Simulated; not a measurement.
Method: DFT PBE, scalar-relativistic, plane waves, PAW. All cells share a 420 eV cutoff and Γ-centred k meshes spaced at most about 0.3 Å⁻¹ (about 0.25 or finer for metals, 2π included). No spin polarisation.

All energies are static (0 K, no zero-point motion).

Two relaxed structures of Si4GePt:

A.

```
Si Ge Pt
1.0
     2.93128   -4.34259    0.00000
     2.93128    4.34259    0.00000
     0.00000    0.00000    4.01615
Si Ge Pt
4 1 1
Cartesian
  2.9313 1.6374 0.0000
  2.9313 -1.6374 0.0000
  1.4656 -2.1713 2.0081
  1.4656 2.1713 2.0081
  0.0000 0.0000 0.0000
  2.9313 0.0000 2.0081
```

B.

```
Si Ge Pt
1.0
     4.31191    0.00000    0.00000
    -2.15595    3.73422    0.00000
     0.00000    0.00000    6.05304
Si Ge Pt
4 1 1
Direct
  0.33333 0.66667 0.28466
  0.33333 0.66667 0.71534
  0.66667 0.33333 0.71534
  0.66667 0.33333 0.28466
  0.00000 0.00000 0.00000
  0.00000 0.00000 0.50000
```

Task: Which would you expect to be lower, and how large is the difference?

Result: B is lower, by 13 meV/atom. A has space group Cmmm (No. 65), 17.0 Å³/atom and no gap on its mesh; B has space group P6/mmm (No. 191), 16.2 Å³/atom and no gap. The shortest distance is 2.54 Å (Si–Si) in A and 2.49 Å (Si–Si) in B. A and B both hold Si–Si nets. The denser one is the lower, and pressure would at first widen the difference. Even the lower one lies +0.33 eV/atom against the reference forms of the elements (uncorrected), so neither is stable at this level. In A, Si on a site of symmetry m2m has 4 Si at 2.54 Å, 2 Pt at 2.59 Å and 1 Ge at 2.71 Å; around Ge lie 2 Si at 2.71 Å and 12 Si at 3.30–3.36 Å; Pt has 8 Si at 2.59–2.62 Å; 1 more site not described. In B, around Si lie 4 Si at 2.49–2.61 Å, 3 Pt at 2.81 Å and 3 Ge at 3.03 Å; Ge is surrounded by 2 Pt at 3.03 Å and 12 Si at 3.03 Å; Pt has 12 Si at 2.81 Å and 2 Ge at 3.03 Å. Both come from invented guesses. The lowest form computed isn't among them: it has space group P-6m2 (No. 187), 16.7 Å³/atom and lies 229 meV/atom below the best shown.

For metals, differences of a few meV/atom aren't resolved. These runs have no spin–orbit coupling, which can matter for Pt. Cells relaxed within their symmetry can be saddle points. Some candidate types were left out of the draw beforehand, so a known form may be missing.
